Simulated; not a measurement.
Computed with DFT PBE, scalar-relativistic, plane waves, PAW. All cells share a 420 eV cutoff and Γ-centred k meshes spaced about 0.3 Å⁻¹ or finer (0.25 for metals, 2π included). No spin polarisation.

A search over trial structures of Cd3Se2 gave this relaxed cell.

```cif
data_structure
_symmetry_space_group_name_H-M 'P6_3/mmc'
_symmetry_Int_Tables_number 194
_cell_length_a 4.0789
_cell_length_b 4.0789
_cell_length_c 18.4331
_cell_angle_alpha 90.000
_cell_angle_beta 90.000
_cell_angle_gamma 120.000
_cell_volume 265.59
loop_
_atom_site_label
_atom_site_type_symbol
_atom_site_symmetry_multiplicity
_atom_site_Wyckoff_symbol
_atom_site_fract_x
_atom_site_fract_y
_atom_site_fract_z
_atom_site_occupancy
Cd1 Cd 4 f 0.33333 0.66667 0.82352 1
Cd2 Cd 2 a 0.00000 0.00000 0.00000 1
Se1 Se 4 f 0.66667 0.33333 0.91024 1
```

**Question.** Is it a true minimum?

**Answer.** As far as tested, yes. The phonons at Γ show no imaginary mode. After random moves of the atoms it relaxes back. Other q points weren't tested. The optical modes at Γ run from 18 to 181 cm⁻¹ without the long-range field that lifts LO modes in polar insulators. Cd on a site of symmetry 3m has 1 Cd at 2.71 Å and 3 Se at 2.85 Å; around Cd on a site of symmetry -3m lie 6 Se at 2.88 Å; Se has 6 Cd at 2.85–2.88 Å.

Wall time of the runs, where recorded: PBE cell relaxation (10 atoms), 4.5 min on one thread; PBE phonon run, 19 min on 3 threads. They ran on Arm Neoverse V1. The times give a sense of scale, and aren't a controlled comparison. The hosts were shared, and the program was a development build.
